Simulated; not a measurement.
**Mg started on an In site in bixbyite In2O3, 80 atoms, charge 0**

These are results of an electronic-structure code, DFT, PBEsol, PAW, plane waves, not measurements.

Command:

```sh
dft run in.yaml --threads 8 --pin off --max-ram 118750MiB --runs-dir r --events-out ev --progress --plain --backend cuda --devices 0, --max-vram 170GiB
```

The input less its lattice and atoms (starting moments on atoms near the defect: 1 μB in all):

```yaml
crystal:
  symmetry: { detect: false }
kpoints:
  mp_grid: { grid: [1, 1, 1], shift: [0.25, 0.25, 0.25] }
hamiltonian:
  xc: pbesol
magnetization:
  spin_polarized: true
scf:
  occupations: { method: fermi_dirac, width: 0.01 }
relax:
  f_tol: 0.03
  max_steps: 80
  escape_saddle: false
  adjacent_minimum: "off"
output:
  forces: true
  eigenvalues: true
  populations: true
```

Start:

```xyz
80
Lattice="10.1614 0.0000 0.0000 0.0000 10.1614 0.0000 0.0000 0.0000 10.1614" Properties=species:S:1:pos:R:3 pbc="T T T"
In    2.5399    2.5493    2.5567
In    4.7365   10.1518    2.5629
In    0.3298   10.1518    7.6227
In    2.5468    4.7377   10.1489
In    7.6449    0.3282    0.0190
In   10.1379    2.5283    4.7406
In    0.0125    7.6276    0.3180
In    0.3399    5.1115    2.5315
In    2.5522    0.3576    5.0549
In    5.0690    2.5362    0.3507
In    7.6374    5.3881    0.0132
In    2.5443    9.8160   10.1391
In    5.0597    2.5500    5.4253
In    5.4354   10.1545    7.6122
In    9.8103   10.1608    2.5337
In    7.6293    2.5604    2.5594
In    7.6124    4.7224    5.0772
In    2.5460    5.4090    5.1002
In    0.0087    7.6374    5.3948
In   10.1105    2.5285    9.8564
In    2.5349    7.6420    2.5374
In    5.0911    7.6392    4.7477
In    2.5598    2.5544    7.6179
In    4.7154    5.0660    7.6156
In    7.6310    7.6594    7.6329
In    2.5093    7.6190    7.6066
In    7.6240    7.6571    2.5182
In    7.6390    2.5194    7.6358
In    9.8442    5.0784    7.6190
In    7.6060    9.7938    5.1120
In    5.0859    7.5956    9.8037
O     3.9554    1.6064    3.9120
O     6.2103    3.4933    3.8872
O     1.1175    1.5824    6.3074
O     3.9188    3.9767    1.5565
O     3.8764    6.2134    3.4564
O     6.2919    1.1288    1.5816
O     1.5955    3.8960    3.9269
O     3.5162    3.8763    6.1914
O     1.5857    6.2747    1.1416
O     1.1497    3.5181    1.1743
O     1.2139    1.1497    3.4925
O     3.5339    1.2496    1.1279
O     6.1765    6.6800    1.1998
O     3.9780    8.6030    1.1986
O     8.5688    8.9755    1.0902
O     6.6246    3.8884    1.1302
O     8.9594    1.1381    8.5704
O     6.6519    1.1960    6.1653
O     8.6091    1.2131    3.9879
O     3.8972    1.1445    6.6513
O     9.0374    3.4958    6.2693
O     9.0078    1.5601    1.1793
O     8.9711    3.9569    3.4905
O     8.9516    6.1853    1.5476
O     1.1521    8.6117    8.9910
O     1.2402    6.1954    6.6359
O     1.2053    4.0061    8.5565
O     1.1246    6.6552    3.8786
O     6.2804    9.0504    3.4847
O     1.1980    8.9905    1.5548
O     3.5377    8.9402    3.9741
O     1.5645    8.9738    6.2268
O     3.5119    6.2801    9.0250
O     3.9636    3.4964    8.9568
O     6.2074    1.5765    8.9520
O     1.5825    1.1723    9.0463
O     9.0719    6.6546    9.0078
O     8.9857    9.0334    6.6219
O     6.6267    8.9772    9.0907
O     6.2112    8.5723    6.2975
O     3.9588    6.6360    6.2932
O     9.0253    8.5877    3.8712
O     6.2832    6.2109    8.6008
O     6.2558    3.9760    6.6301
O     3.9007    9.0513    8.5586
O     8.5948    6.2651    6.2087
O     6.6563    6.2232    3.9381
O     8.5746    3.9485    9.0526
Mg    5.4152    5.0865    2.5562
```

Steps:

| step | energy less the first (eV) | largest force component (eV/Å) |
| --- | --- | --- |
| start | 0.000 | 1.149 |
| 1 | -0.667 | 0.366 |
| 2 | -0.786 | 0.037 |
| 3 | -0.788 | 0.015 |

End:

```xyz
80
Lattice="10.1614 0.0000 0.0000 0.0000 10.1614 0.0000 0.0000 0.0000 10.1614" Properties=species:S:1:pos:R:3 pbc="T T T"
In    2.5668    2.5671    2.5418
In    4.7380    0.0036    2.5405
In    0.3433    0.0025    7.6196
In    2.5667    4.7345    0.0224
In    7.6171    0.3532    0.0043
In    0.0029    2.5457    4.7318
In    0.0021    7.6230    0.3442
In    0.3488    5.0824    2.5388
In    2.5439    0.3443    5.0741
In    5.0942    2.5810    0.3720
In    7.6015    5.4169    0.0188
In    2.5446    9.8221    0.0020
In    5.0912    2.5552    5.4100
In    5.4242    0.0024    7.6191
In    9.8199    0.0027    2.5377
In    7.6045    2.5682    2.5514
In    7.6014    4.7496    5.0573
In    2.5681    5.4309    5.0526
In    0.0026    7.6209    5.4149
In    0.0031    2.5460    9.8219
In    2.5684    7.5989    2.5371
In    5.0955    7.5856    4.7046
In    2.5443    2.5450    7.6203
In    4.7335    5.0829    7.6195
In    7.6175    7.6203    7.6165
In    2.5443    7.6228    7.6171
In    7.6051    7.5991    2.5287
In    7.6181    2.5462    7.6213
In    9.8208    5.0849    7.6194
In    7.6184    9.8140    5.0735
In    5.0920    7.6120    9.8265
O     3.9676    1.5664    3.8827
O     6.1856    3.5372    3.8778
O     1.1180    1.5726    6.2779
O     3.9080    3.9956    1.5926
O     3.9089    6.1706    3.4843
O     6.2812    1.1246    1.5767
O     1.5733    3.8857    3.9645
O     3.5117    3.8859    6.1996
O     1.5725    6.2800    1.1122
O     1.1198    3.5125    1.2014
O     1.2048    1.1262    3.5054
O     3.5207    1.2071    1.1155
O     6.1839    6.6263    1.2008
O     3.9702    8.6005    1.1945
O     8.5891    8.9658    1.1177
O     6.6414    3.9021    1.1484
O     8.9655    1.1255    8.5931
O     6.6528    1.1958    6.2043
O     8.5907    1.2018    3.9587
O     3.8870    1.1253    6.6433
O     9.0388    3.5187    6.2751
O     9.0376    1.5793    1.2010
O     8.9729    3.9684    3.5155
O     8.9734    6.1992    1.5599
O     1.1182    8.5942    8.9611
O     1.2025    6.2001    6.6392
O     1.2024    3.9676    8.5985
O     1.1206    6.6534    3.8757
O     6.2824    9.0452    3.5013
O     1.2064    9.0401    1.5715
O     3.5204    8.9600    3.9614
O     1.5697    8.9676    6.1958
O     3.5117    6.2811    9.0386
O     3.9690    3.5132    8.9661
O     6.1943    1.5818    8.9743
O     1.5720    1.1993    9.0424
O     9.0379    6.6491    8.9629
O     8.9652    9.0417    6.6459
O     6.6539    8.9710    9.0350
O     6.1943    8.5857    6.2657
O     3.9687    6.6541    6.2725
O     9.0406    8.5902    3.8749
O     6.2813    6.1953    8.5870
O     6.2812    3.9711    6.6524
O     3.8865    9.0426    8.5941
O     8.5910    6.2777    6.1920
O     6.6445    6.2663    3.9299
O     8.5915    3.8908    9.0451
Mg    5.4236    5.0826    2.5422
```

The calculation finished and met its thresholds.

Time: 6.3 s of wall time on one NVIDIA GB200 with 8 processor threads, on a host shared with other runs; peak host memory 2 GiB.

Problem. How much energy did the relaxation gain, and which atom moved most?

Solution. 0.79 eV in 3 steps, from a start with small random displacements; atom 22 (In) moved 0.07 Å, the median atom 0.03 Å (drift of the whole cell removed).

The moment started at 1 μB and ended at 1.0 μB; no other spin state is shown. The one k point has no symmetry partners, which can distort the end along one axis.
